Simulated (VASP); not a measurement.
The system is SnS2.

```
Sn S
1.0
     1.85143    1.06892    7.03170
    -1.85143    1.06892    7.03170
     0.00000   -2.13785    7.03170
Sn S
1 2
Direct
  0.00000 0.00000 0.00000
  0.26329 0.26329 0.26329
  0.73671 0.73671 0.73671
```

The cell was built by a generator and needn't be a form met in nature.

| Quantity | Value |
| --- | --- |
| Program | VASP 6.6.1 |
| Task | single point |
| Functional | PBE |
| Potentials or basis | VASP PAW PBE potentials, release 64 (Sn_d, S) |
| Cutoff | 520 eV |
| k mesh | 8 × 8 × 8 |
| Occupations | fermi-dirac, width 0.05 eV |
| Spin | no spin polarisation |

On this cell: pressure -0.1 GPa; largest force 0.005 eV/Å; band gap on the k mesh 1.47 eV, indirect (least direct gap 1.69 eV).

The same run follows on a disturbed copy (atoms moved at random, drawn with an rms of 0.05 Å):

```xyz
3
Lattice="1.8514 1.0689 7.0317 -1.8514 1.0689 7.0317 0.0000 -2.1378 7.0317" Properties=species:S:1:pos:R:3 pbc="T T T"
Sn    0.0410   -0.0076   -0.0067
S     0.0269    0.0076    5.5364
S     0.0269    0.0165   15.5684
```

Task: What changes?

Result: The energy moves by +2.7 meV/atom; pressure -0.9 GPa; largest force 0.335 eV/Å; band gap on the k mesh 1.37 eV, indirect (least direct gap 1.62 eV).

Forces on the atoms (eV/Å):
```
Sn  -0.073  0.103  0.193
S    0.041 -0.037  0.134
S    0.032 -0.066 -0.327
```

Stress tensor (GPa, compression positive):
```
-0.62 -0.01 -0.02
-0.01 -0.63 -0.09
-0.02 -0.09 -1.35
```

Caveats: spin-orbit coupling is left out, which moves the levels of the heavy elements.

A k mesh can miss the band edges.

Cost: of two timed runs behind this (PBE single point; inputs of 3 atoms), the shorter needed 4.6 min of wall time and the longer 22 min, on one MPI rank of Intel Xeon Platinum 8375C (Ice Lake). Launch command: `mpirun -np 1 vasp_std > vasp.out`. The hosts were shared, so the times are rough.
